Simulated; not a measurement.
# Formation energy of YSb, relaxed from a wurtzite start to space group P6_3/mmc (read at 0.02 Å)

Level of theory: DFT, PBEsol, scalar-relativistic, no spin polarisation; plane waves to 420 eV with PAW datasets, Γ-centred 8×8×4 mesh, 0.05 eV Gaussian smearing; PAW files: the program's generated set soft_2.

The start was a prototype's sites filled with these elements. The Crystallography Open Database lists the compound in space group Fm-3m (rock salt), so this is a trial structure.

The structure is hexagonal, space group P6_3/mmc (No. 194). Conventional cell: a = 5.214 Å, b = 5.214 Å, c = 6.045 Å, α = 90.00°, β = 90.00°, γ = 120.00°. Around Y (site symmetry -6m2) lie 5 Sb at 3.01 to 3.02 Å. Around Sb (site symmetry -6m2) lie 5 Y at 3.01 to 3.02 Å. (Neighbours are counted to 15 % beyond the shortest distance.)

The elements were computed in their standard states with the same datasets, cutoff and functional. Absolute energies hang on the potentials; compare differences alone.

Energy of the relaxed cell (4 atoms, smearing extrapolated to zero): -20409.971 eV. Elements, in eV/atom: Y -3795.074, Sb -6408.086.

**Question.** What is the formation energy?

**Answer.** [-20409.971 − (2 × -3795.074 + 2 × -6408.086)] / 4 = -0.91 eV/atom, or -88 kJ per mole of atoms.

The value is for 0 K, without zero-point energy. A negative value shows stability against the elements alone, not against other compounds or structures.

Formal charges Y³⁺, Sb³⁻ balance and leave closed shells on every ion, yet the run finds no gap: the anions' valence bands overlap the cations' empty bands by 0.8 eV on the mesh. A better functional would shrink the overlap, but with one this large it would likely leave a semimetal or metal.

For elements this heavy, spin–orbit coupling would shift levels and gaps; it isn't included here.

Time and hardware: the PBEsol single point behind this (4 atoms in its input) took 23 s (wall time) on 4 threads (processor not recorded). Command: `dft run input.yaml --threads 4 --pin off --max-ram 4096MiB --backend cpu --events-out ev --progress --plain --runs-dir out`. The program was a development build.
